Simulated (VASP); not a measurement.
# ZnO, elastic tensor from stress against strain: which settings are enough?

ZnO, P6_3mc (no. 186), 4 atoms in the cell. LDA, elastic tensor from stress against strain; PAW potentials Zn, O (LDA set). VASP 6.6.1.

Wanted: bulk modulus within 1.5 %; shear modulus within 3 %; lowest eigenvalue of the elastic tensor within 5 %.

Geometry: relaxed with this functional.

The series start from Plane-wave cutoff (eV): 600; k mesh: 8x8x6; Strain step: 0.005; SCF threshold (eV): 1e-7; Ions under strain: relaxed at each strain. Each series keeps the choices made before it, and each single choice may use up half of a tolerance. Times cover all steps of a run.

## Plane-wave cutoff (eV)

| Plane-wave cutoff (eV) | Bulk modulus (GPa) | Shear modulus (GPa) | Lowest eigenvalue of the elastic tensor (GPa) | Time (s) |
|---|---|---|---|---|
| 400 | 157.1 | 40.6 | 35.51 | 176 |
| 460 | 162.2 | 42.08 | 37.11 | 208 |
| 520 | 162.4 | 42.37 | 37.86 | 236 |
| 600 | 161.9 | 42.28 | 37.71 | 371 |
| 720 (reference) | 161.8 | 42.09 | 37.61 | 462 |

Chosen: 460, the loosest value from which every tighter one stays within half of the tolerance.

## k mesh

| k mesh | Bulk modulus (GPa) | Shear modulus (GPa) | Lowest eigenvalue of the elastic tensor (GPa) |
|---|---|---|---|
| 4x4x4 | 161.3 | 41.26 | 35.76 |
| 6x6x4 | 162.5 | 42.29 | 37.44 |
| 8x8x4 | 162.3 | 42.29 | 37.52 |
| 8x8x6 | 162.2 | 42.08 | 37.11 |
| 12x12x6 | 162.3 | 42.21 | 37.54 |
| 14x14x8 (reference) | 162.3 | 42.29 | 37.56 |

Chosen: 6x6x4.

## Strain step

| Strain step | Bulk modulus (GPa) | Shear modulus (GPa) | Lowest eigenvalue of the elastic tensor (GPa) | Time (s) |
|---|---|---|---|---|
| 0.005 | 162.5 | 42.29 | 37.44 | 119 |
| 0.0025 | 161.8 | 42.59 | 37.3 | 94 |
| 0.01 | 161.9 | 42.17 | 36.89 | 106 |
| 0.02 | 162.2 | 42.28 | 37.59 | 153 |
| 0.04 | 162.1 | 41.79 | 37.33 | 187 |

Chosen: 0.005; no other choice that stays within half of the tolerance saves 30 % of the time.

## SCF threshold (eV)

| SCF threshold (eV) | Bulk modulus (GPa) | Shear modulus (GPa) | Lowest eigenvalue of the elastic tensor (GPa) |
|---|---|---|---|
| 0.001 | 162.1 | 43.13 | 39.28 |
| 0.0001 | 160.2 | 43.09 | 38.87 |
| 1e-5 | 160.6 | 41.38 | 35.66 |
| 1e-7 (reference) | 162.5 | 42.29 | 37.44 |

Chosen: 1e-7; the next looser run is off by more than half of the tolerance, so convergence isn't shown beyond this value.

## Ions under strain

| Ions under strain | Bulk modulus (GPa) | Shear modulus (GPa) | Lowest eigenvalue of the elastic tensor (GPa) |
|---|---|---|---|
| relaxed at each strain | 162.5 | 42.29 | 37.44 |
| clamped | 166 | 85.78 | 59.93 |

Chosen: relaxed at each strain.

## All choices together

| Input | Bulk modulus (GPa) | Shear modulus (GPa) | Lowest eigenvalue of the elastic tensor (GPa) | Time (s) |
|---|---|---|---|---|
| program defaults, k mesh 6x6x4 (naive) | 159.6 | 42.24 | 38.26 | 52 |
| chosen settings | 162.5 | 42.29 | 37.44 | 119 |
| reference settings throughout | 161.8 | 42.03 | 37.51 | 1410 |

The chosen settings stay within the tolerance of the reference run, but the reference itself isn't shown to be converged in: SCF threshold (eV).

## The input

INCAR:
```
ALGO = Normal ; EDIFF = 1E-7
EDIFFG = -0.002 ; ENCUT = 460
GGA = CA ; IBRION = 2
ISIF = 2 ; ISMEAR = 0
KPAR = 4 ; LASPH = True
LCHARG = False ; LREAL = False
LWAVE = False ; NELM = 120
NSW = 30 ; PREC = Accurate
SIGMA = 0.02
```

KPOINTS:
```
Automatic mesh
0
Gamma
  6 6 4
  0 0 0
```

POSCAR.step1:
```
OZn
 1.0000000000000000
     3.1785899396884441    0.0000000000000000    0.0000000000000000
    -1.5892949698442220    2.7665724984572226    0.0000000000000000
     0.0000000000000000    0.0000000000000000    5.1637938668698400
 Zn  O
   2   2
Direct
  0.6666666667000031  0.3333333332999970  0.0002706114932832
  0.3333333332999970  0.6666666667000030  0.5002706114932831
  0.3333333332999970  0.6666666667000030  0.8787393885067178
  0.6666666667000031  0.3333333332999970  0.3787393885067177
```

POSCAR.step2:
```
OZn
 1.0000000000000000
     3.2105355672230007    0.0000000000000000    0.0000000000000000
    -1.6052677836115004    2.7665724984572226    0.0000000000000000
     0.0000000000000000    0.0000000000000000    5.1637938668698400
 Zn  O
   2   2
Direct
  0.6666666667000030  0.3333333332999970  0.0002706114932832
  0.3333333332999969  0.6666666667000030  0.5002706114932831
  0.3333333332999969  0.6666666667000030  0.8787393885067178
  0.6666666667000030  0.3333333332999970  0.3787393885067177
```

POSCAR.step3:
```
OZn
 1.0000000000000000
     3.1945627534557226    0.0000000000000000    0.0000000000000000
    -1.5972813767278613    2.7527396359649363    0.0000000000000000
     0.0000000000000000    0.0000000000000000    5.1637938668698400
 Zn  O
   2   2
Direct
  0.6666666667000030  0.3333333332999970  0.0002706114932832
  0.3333333332999970  0.6666666667000030  0.5002706114932831
  0.3333333332999970  0.6666666667000030  0.8787393885067178
  0.6666666667000030  0.3333333332999970  0.3787393885067177
```

POSCAR.step4:
```
OZn
 1.0000000000000000
     3.1945627534557226    0.0000000000000000    0.0000000000000000
    -1.5972813767278613    2.7804053609495085    0.0000000000000000
     0.0000000000000000    0.0000000000000000    5.1637938668698400
 Zn  O
   2   2
Direct
  0.6666666667000030  0.3333333332999969  0.0002706114932832
  0.3333333332999970  0.6666666667000030  0.5002706114932831
  0.3333333332999970  0.6666666667000030  0.8787393885067178
  0.6666666667000030  0.3333333332999969  0.3787393885067177
```

POSCAR.step5:
```
OZn
 1.0000000000000000
     3.1945627534557226    0.0000000000000000    0.0000000000000000
    -1.5972813767278613    2.7665724984572226    0.0000000000000000
     0.0000000000000000    0.0000000000000000    5.1379748975354911
 Zn  O
   2   2
Direct
  0.6666666667000030  0.3333333332999970  0.0002706114932832
  0.3333333332999970  0.6666666667000030  0.5002706114932831
  0.3333333332999970  0.6666666667000030  0.8787393885067178
  0.6666666667000030  0.3333333332999970  0.3787393885067177
```

POSCAR.step6:
```
OZn
 1.0000000000000000
     3.1945627534557226    0.0000000000000000    0.0000000000000000
    -1.5972813767278613    2.7665724984572226    0.0000000000000000
     0.0000000000000000    0.0000000000000000    5.1896128362041889
 Zn  O
   2   2
Direct
  0.6666666667000030  0.3333333332999970  0.0002706114932832
  0.3333333332999970  0.6666666667000030  0.5002706114932831
  0.3333333332999970  0.6666666667000030  0.8787393885067177
  0.6666666667000030  0.3333333332999970  0.3787393885067176
```

POSCAR.step7:
```
OZn
 1.0000000000000000
     3.1945627534557226    0.0000000000000000    0.0000000000000000
    -1.5972813767278613    2.7665724984572226   -0.0069164312461431
     0.0000000000000000   -0.0129094846671746    5.1637938668698400
 Zn  O
   2   2
Direct
  0.6666666667000030  0.3333333332999970  0.0002706114932832
  0.3333333332999970  0.6666666667000030  0.5002706114932831
  0.3333333332999970  0.6666666667000030  0.8787393885067178
  0.6666666667000030  0.3333333332999970  0.3787393885067177
```

POSCAR.step8:
```
OZn
 1.0000000000000000
     3.1945627534557226    0.0000000000000000    0.0000000000000000
    -1.5972813767278613    2.7665724984572226    0.0069164312461431
     0.0000000000000000    0.0129094846671746    5.1637938668698400
 Zn  O
   2   2
Direct
  0.6666666667000030  0.3333333332999970  0.0002706114932832
  0.3333333332999970  0.6666666667000030  0.5002706114932831
  0.3333333332999970  0.6666666667000030  0.8787393885067176
  0.6666666667000030  0.3333333332999970  0.3787393885067177
```

POSCAR.step9:
```
OZn
 1.0000000000000000
     3.1945627534557226    0.0000000000000000   -0.0079864068836393
    -1.5972813767278613    2.7665724984572226    0.0039932034418197
    -0.0129094846671746    0.0000000000000000    5.1637938668698400
 Zn  O
   2   2
Direct
  0.6666666667000030  0.3333333332999970  0.0002706114932832
  0.3333333332999970  0.6666666667000030  0.5002706114932831
  0.3333333332999970  0.6666666667000030  0.8787393885067178
  0.6666666667000030  0.3333333332999970  0.3787393885067177
```

POSCAR.step10:
```
OZn
 1.0000000000000000
     3.1945627534557226    0.0000000000000000    0.0079864068836393
    -1.5972813767278613    2.7665724984572226   -0.0039932034418197
     0.0129094846671746    0.0000000000000000    5.1637938668698400
 Zn  O
   2   2
Direct
  0.6666666667000030  0.3333333332999970  0.0002706114932832
  0.3333333332999970  0.6666666667000030  0.5002706114932831
  0.3333333332999970  0.6666666667000030  0.8787393885067176
  0.6666666667000030  0.3333333332999970  0.3787393885067177
```

POSCAR.step11:
```
OZn
 1.0000000000000000
     3.1945627534557226   -0.0079864068836393    0.0000000000000000
    -1.6041978079740045    2.7705657018990424    0.0000000000000000
     0.0000000000000000    0.0000000000000000    5.1637938668698400
 Zn  O
   2   2
Direct
  0.6666666667000030  0.3333333332999969  0.0002706114932832
  0.3333333332999970  0.6666666667000030  0.5002706114932831
  0.3333333332999970  0.6666666667000030  0.8787393885067178
  0.6666666667000030  0.3333333332999969  0.3787393885067177
```

POSCAR.step12:
```
OZn
 1.0000000000000000
     3.1945627534557226    0.0079864068836393    0.0000000000000000
    -1.5903649454817181    2.7625792950154029    0.0000000000000000
     0.0000000000000000    0.0000000000000000    5.1637938668698400
 Zn  O
   2   2
Direct
  0.6666666667000030  0.3333333332999970  0.0002706114932832
  0.3333333332999970  0.6666666667000030  0.5002706114932831
  0.3333333332999970  0.6666666667000030  0.8787393885067178
  0.6666666667000030  0.3333333332999970  0.3787393885067177
```

Commands (each step's output is kept before the next begins):
```
cat potpaw_LDA.64/Zn/POTCAR potpaw_LDA.64/O/POTCAR > POTCAR
cp POSCAR.step1 POSCAR
mpirun -np 4 vasp_std > vasp.out
rm WAVECAR CHG
cp POSCAR.step2 POSCAR
mpirun -np 4 vasp_std > vasp.out
rm WAVECAR CHG
cp POSCAR.step3 POSCAR
mpirun -np 4 vasp_std > vasp.out
rm WAVECAR CHG
cp POSCAR.step4 POSCAR
mpirun -np 4 vasp_std > vasp.out
rm WAVECAR CHG
cp POSCAR.step5 POSCAR
mpirun -np 4 vasp_std > vasp.out
rm WAVECAR CHG
cp POSCAR.step6 POSCAR
mpirun -np 4 vasp_std > vasp.out
rm WAVECAR CHG
cp POSCAR.step7 POSCAR
mpirun -np 4 vasp_std > vasp.out
rm WAVECAR CHG
cp POSCAR.step8 POSCAR
mpirun -np 4 vasp_std > vasp.out
rm WAVECAR CHG
cp POSCAR.step9 POSCAR
mpirun -np 4 vasp_std > vasp.out
rm WAVECAR CHG
cp POSCAR.step10 POSCAR
mpirun -np 4 vasp_std > vasp.out
rm WAVECAR CHG
cp POSCAR.step11 POSCAR
mpirun -np 4 vasp_std > vasp.out
rm WAVECAR CHG
cp POSCAR.step12 POSCAR
mpirun -np 4 vasp_std > vasp.out
```

The naive input happens to agree within the tolerance here, in 52 s.

Limits: the cell was relaxed beforehand at a higher cutoff and on a dense mesh; whether these settings would do for relaxing it wasn't tried.

The chosen input took VASP 6.6.1 119 s on 4 cores (Intel Xeon 6975P-C (Granite Rapids)), a shared host.

## An input that fails: stress not computed (ISIF 0)

It runs to its end, but its output holds no elastic tensor.

Changes against the starting input:
```
(all steps)
- ISIF = 2
+ ISIF = 0
```
